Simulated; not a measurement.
# GdAg2 (MoSi2 type): zero-pressure volume and bulk modulus with r²SCAN + D4

One table from this session's results is given with a row withheld; the runs are named, their logs left out.

Method: DFT r²SCAN + D4 with U = 4 eV on Gd 4f, scalar-relativistic, plane waves, PAW.

9 further runs of the same task are left out: 4 that didn't finish, 5 set aside as unsound or not needed.

**The structure to begin with**

The structure is tetragonal, space group I4/mmm (No. 139). The conventional cell has a = 3.747 Å, b = 3.747 Å, c = 9.334 Å, α = 90.00°, β = 90.00°, γ = 90.00°. Gd (site symmetry 4/mmm) has 10 Ag at 3.06 to 3.10 Å as nearest neighbours. Around Ag (site symmetry 4mm) lie 5 Ag at 3.02 to 3.21 Å and 5 Gd at 3.06 to 3.10 Å.

Coordinates:

```cif
data_structure
_symmetry_space_group_name_H-M 'I4/mmm'
_symmetry_Int_Tables_number 139
_cell_length_a 3.7466
_cell_length_b 3.7466
_cell_length_c 9.3340
_cell_angle_alpha 90.000
_cell_angle_beta 90.000
_cell_angle_gamma 90.000
_cell_volume 131.02
loop_
_atom_site_label
_atom_site_type_symbol
_atom_site_symmetry_multiplicity
_atom_site_Wyckoff_symbol
_atom_site_fract_x
_atom_site_fract_y
_atom_site_fract_z
_atom_site_occupancy
Gd1 Gd 2 a 0.00000 0.00000 0.00000 1
Ag1 Ag 4 e 0.00000 0.00000 0.32819 1
```

At PBE+U (U_eff = 6 eV on Gd 4f), an earlier run found 1.81 GPa for this cell of 21.837 Å³/atom (10×10×10 mesh), metallic, moments in the atoms' spheres Gd 7.11 μB.

Set-up of the first run:

Input file input.yaml:

```yaml
crystal:
  lattice:
    - [-1.873300596, 1.873300596, 4.6670160551]
    - [1.873300596, -1.873300596, 4.6670160551]
    - [1.873300596, 1.873300596, -4.6670160551]
  atoms:
    - { symbol: Gd, position: [0.0, 0.0, 0.0], spin: 7.82 }
    - { symbol: Ag, position: [0.3281895501, 0.3281895501, 0.0] }
    - { symbol: Ag, position: [0.6718104499, 0.6718104499, 0.0] }
basis:
  ecutwfc: 500
  ecutrho_ratio: 4
kpoints:
  mp_grid: { grid: [10, 10, 10] }
hamiltonian:
  xc: r2scan
  dispersion: d4
  hubbard: { sites: [{ species: Gd, l: f, u_eff: 4.0 }] }
scf:
  occupations: { method: gaussian, width: 0.05 }
  lower_state_search: "off"
output:
  forces: true
  stress: true
  eigenvalues: true
  populations: true
magnetization:
  spin_polarized: true
relax:
  f_tol: 0.02
  max_steps: 40
  cell: { stress_tol: 0.2, fix: [volume] }
checkpoint:
  read: start.run
  write: ck
  compress: false
  write_wavefunctions: false
  write_every: 100000
```

start.run holds the state of a PBE+U run on this cell.

Command:

```sh
$ dft run input.yaml --threads 4 --pin off --max-ram 6144MiB --backend cpu --events-out ev --progress --plain --runs-dir out
```

Steps of the session up to this table: At the given cell; Stepping to 21.676 Å³/atom; Stepping to 21.513 Å³/atom; Volume × 0.98 of the new zero; Volume × 1.02 of the new zero; Volume × 0.96 of the new zero; Volume × 1.04 of the new zero.

One table of the session follows, with a row left open; its other results are not shown here.

It belongs to the step «Energy and pressure against volume». 

| volume (Å³/atom) | energy (meV/atom) | pressure (GPa) |
| --- | --- | --- |
| 20.652 | 9.75 | 3.72 |
| 21.083 | 2.41 | 1.78 |
| 21.513 | 0.00 | 0.04 |
| 21.943 | ? | ? |
| 22.374 | 7.89 | -2.88 |

Q: Estimate the row for volume (Å³/atom) = 21.943 from the others.

Worked estimate for «energy (meV/atom)». A straight line through the neighbours (21.513, 0.00) and (22.374, 7.89) gives 0.00 + (7.89 − 0.00) × (21.943 − 21.513) / (22.374 − 21.513) = 3.94; a parabola fitted to 3 rows on both sides gives 1.82.

**Answer.** energy (meV/atom): 1.99; pressure (GPa): -1.51. In «energy (meV/atom)» the line misses by +1.95 and the parabola by -0.17.

To keep in mind: Warnings in the runs' records: filled band counts differ across k points.

Cost: 8 of the runs behind this (inputs of 3 atoms) took 40 s to 1.8 min of wall time each (median 82 s), on 4 threads of Arm Neoverse V1. Among them: PBE+U fixed-volume relaxation, 40 s. The hosts were shared with other jobs. The program was a development build.
